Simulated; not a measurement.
Computed with an electronic-structure code (plane waves, PAW, 420 eV cutoff): PBE, scalar-relativistic, no spin polarisation, 10×10×10 k-mesh, Gaussian smearing of 0.05 eV. The datasets are the program's generated set soft_2.

A compound XSe has these computed properties.

```json
{"Space group": "Fm-3m (No. 225)", "Conventional cell": "a = 5.638 Å, b = 5.638 Å, c = 5.638 Å, α = 90.00°, β = 90.00°, γ = 90.00°", "Volume": "22.41 Å³/atom", "Band gap": "zero (metallic)", "Density of states at the Fermi level": "0.50 states/(eV·atom)", "Bader charges": "X 1.57; Se -1.57 e", "f electrons (orthogonalised atomic orbitals)": "X 13.99", "Formation energy from the elements (0 K, uncorrected)": "-1.52 eV/atom", "Bulk modulus (Birch–Murnaghan)": "82 GPa"}
```

Sites: X on 4b, Se on 4a.

Question: Which element is X?
A. Yb
B. Lu
C. Tm
D. Ta

Answer: B. X is Lu, so the compound is LuSe.

The start was a prototype's sites filled with these elements; the Crystallography Open Database holds the compound in this structure.

Spin–orbit coupling, which matters for such heavy elements, is left out. The cell is a metal with an odd number of electrons, and spin polarisation wasn't tried.

Run times: 8 of the runs behind this (PBE single point; inputs of 2 atoms) took 3 to 22 s of wall time each (median 3.4 s), on 2 threads of Arm Neoverse N1. Launch command: `dft run input.yaml --threads 2 --pin off --max-ram 3072MiB --backend cpu --events-out ev --progress --plain --runs-dir out`. The hosts were shared, so the times are rough. The program was a development build.
